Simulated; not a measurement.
Level: r2SCAN, collinear spin; 500 eV; 3×3×3 Γ-centred mesh; fermi-dirac occupations (width 0.0781 eV); the program, fixed geometry.

Computed maps in the lattice plane spanned by b (left to right, 8.06 Å, 24 points from zero) and c (bottom to top, 8.06 Å, 24 points from zero), 60° apart, at height 0.000 along a. The fields are smooth PAW ones with compensation charges, not the true ones near nuclei.

Valence density. Digits on a logarithmic scale: 0 up to 0.03 e/Å³, each further digit a factor of 1.6, 9 from 1.3 e/Å³ up:
```
223443333443223443333443
444432222234444432222234
555542111124555542111124
456543210123456543210123
456654321123456654321123
456765432123456765432123
456776543333456776543223
456787655444556787654434
556777665544556677765544
456666666543456666666543
245555555542245555555542
224544445542224554444542
223443333443223443333443
444432222344444443222234
555542111134555543111124
456543210123556553210123
456654321123456654321123
456765432123456665432123
456776543223456776543223
456787654434456787654434
556777765544556777765544
456666666543456666666543
245555555542245555555542
224544444542224544444542
```

ELF. Ten even steps from '0' (0.01) to '9' (0.89):
```
000354444530000354444530
212322111223212322111223
899852000025899852000025
899984100014899984100014
789987410014789987410014
677777631013677777641014
777767764224677677774224
887766787535787667788525
899766799844899766799833
299977799930399977799920
029987789920029987789910
002887667830003876678820
000354434540000454344530
212322111234323432111223
899852000025899852000025
899984100014799974100014
789987410013689986310014
677777641014677777641014
777777774224777667774224
887767788525887666788525
899777799833899777799833
299977799920299977799920
029987789910029987789910
002887678820002887678820
```

The cell is Al8As7. Which atoms lie within 0.2 Å of this plane, and where (fractions of b and c)?

Al at (0.00, 0.00), Al at (0.00, 0.50), Al at (0.50, 0.00), Al at (0.50, 0.50). The whole cell:
```xyz
15
Lattice="0.0000 5.6985 5.6985 5.6985 0.0000 5.6985 5.6985 5.6985 0.0000" Properties=species:S:1:pos:R:3 pbc="T T T"
Al    0.0000    0.0000    0.0000
Al    2.8492    2.8492    0.0000
Al    2.8492    0.0000    2.8492
Al    5.6985    2.8492    2.8492
Al    0.0000    2.8492    2.8492
Al    2.8492    5.6985    2.8492
Al    2.8492    2.8492    5.6985
Al    5.6985    5.6985    5.6985
As    1.4246    1.4246    1.4246
As    4.2739    4.2739    1.4246
As    4.2739    1.4246    4.2739
As    7.1231    4.2739    4.2739
As    1.4246    4.2739    4.2739
As    4.2739    7.1231    4.2739
As    4.2739    4.2739    7.1231
```

The state carries no moments; the state need not be the lowest.

Origin: a cell with a point defect, so it need not be a known compound. Caveats: the k mesh is coarse if the cell is a metal.

The run behind this (15 atoms in its input) took 2.5 min (wall time) on 2 threads (processor not recorded). The program was a development build.
